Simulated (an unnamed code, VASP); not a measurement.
Sr: VASP beside the unnamed code

```
CELL_PARAMETERS angstrom
0.00000 4.23640 4.23640
4.23640 0.00000 4.23640
4.23640 4.23640 0.00000
ATOMIC_POSITIONS crystal
Sr 0.12500 0.12500 0.12500
Sr 0.87500 0.87500 0.87500
```

The cell was built by a generator and needn't be a form met in nature.

Alike in both runs: task relaxation of cell and atoms; functional PBEsol; k mesh 7 × 7 × 7; occupations fermi-dirac, width 0.1 eV; no spin polarisation.

|  | VASP | unnamed code |
| --- | --- | --- |
| version | VASP 6.6.1 | unnamed code |
| potentials or method | VASP PAW PBE potentials, release 64 (Sr_sv) | plane waves (420 eV) with PAW, scalar-relativistic |
| plane-wave cutoff (eV) | 600 | 420 |
| valence electrons in the cell | 20 | 20 |

VASP gave:

* relaxed volume (Å³/atom): 102.90
* relaxed cell length with the largest relative difference (Å): 6.627
* energy change over the relaxation (meV/atom): -82

Estimate the unnamed code's values.

relaxed volume (Å³/atom): 102.65; relaxed cell length with the largest relative difference (Å): 6.622; energy change over the relaxation (meV/atom): -81.

The unnamed code warned: «pseudo_functional_mismatch».

Caveats: the volume moved by over 15 % (VASP); the PAW data sets were made with another functional, which shifts forces and pressure a little (VASP).

Run times:

|  | VASP | unnamed code |
| --- | --- | --- |
| wall time | not given | 6.5 s |
| run on | 1 core | 2 threads |
| processor | AMD EPYC 9R45 (Zen 5) | Arm Neoverse V1 |
| launch command | `mpirun -np 1 vasp_std > vasp.out` | not recorded |

Each time is that of a single run on a host shared with other jobs, which can slow it. The unnamed code's time covers its whole relaxation, of 5 steps. The unnamed code was a development build. These times show the scale of the cost.
